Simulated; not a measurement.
The calculation used DFT PBE, scalar-relativistic, plane waves, PAW. Settings: cutoff 420 eV, Γ-centred meshes spaced at most about 0.3 Å⁻¹ (2π included), Gaussian smearing. No spin polarisation.

All energies are static (0 K, no zero-point motion).

Compare these two cells of Sn₂GeO₃, each relaxed at this level.

A.

```
Sn Ge O
1.0
     3.79171    0.00000    0.00000
     0.00000    3.79171    0.00000
     0.00000    0.00000   14.70271
Sn Ge O
4 2 6
Direct
  0.00000 0.50000 0.08080
  0.00000 0.50000 0.40774
  0.50000 0.00000 0.91920
  0.50000 0.00000 0.59226
  0.00000 0.50000 0.73951
  0.50000 0.00000 0.26049
  0.00000 0.00000 0.67280
  0.00000 0.00000 0.00000
  0.00000 0.00000 0.32720
  0.50000 0.50000 0.67280
  0.50000 0.50000 0.00000
  0.50000 0.50000 0.32720
```

B.

```
Sn Ge O
1.0
     3.79215    0.00000    0.00000
     0.00000    3.79215    0.00000
     0.00000    0.00000   14.70090
Sn Ge O
4 2 6
Cartesian
  0.0000 1.8961 8.7373
  1.8961 0.0000 11.1100
  1.8961 0.0000 5.9636
  0.0000 1.8961 3.5909
  0.0000 1.8961 13.7286
  1.8961 0.0000 0.9723
  1.8961 1.8961 9.9212
  0.0000 0.0000 9.9212
  1.8961 1.8961 0.0000
  0.0000 0.0000 0.0000
  0.0000 0.0000 4.7797
  1.8961 1.8961 4.7797
```

Question: Which arrangement of the elements on these sites is preferred, and by what margin?

Answer: B is lower, by 3 meV/atom. The two share one framework of sites and differ in which element sits where. A has space group P4/nmm (No. 129), 17.6 Å³/atom and a gap of 0.84 eV on its mesh; B has space group P4/nmm (No. 129), 17.6 Å³/atom and a gap of 0.84 eV. Counting O atoms around Ge and Sn (those within 1.25 times the shortest such distance or 1.15 times the sum of covalent radii), A and B both have Sn 4, Ge 4. In A, Sn on its first site is surrounded by 4 O at 2.24 Å; Ge has 4 O at 2.13 Å; O on a site of symmetry 2mm has 2 Ge at 2.13 Å, 2 Sn at 2.24 Å and 4 O at 2.68 Å; 2 more sites not described. In B, Sn on its first site is surrounded by 4 O at 2.24 Å; Ge is surrounded by 4 O at 2.13 Å; O on a site of symmetry 2mm is surrounded by 4 Sn at 2.24 Å and 4 O at 2.68 Å; 2 more sites not described. Both come from invented guesses. Shaken at random and relaxed again, B falls into a cell with space group Pmn2_1 (No. 31), 9 meV/atom lower and the lowest form computed, so it is a saddle point or a shallow minimum.

Weakly bound directions are ill-defined at this level, which has no dispersion term (P4/nmm at 17.6 Å³/atom), and this can change margins and order among such cells. Kohn–Sham gaps at this level usually fall short of measured ones.
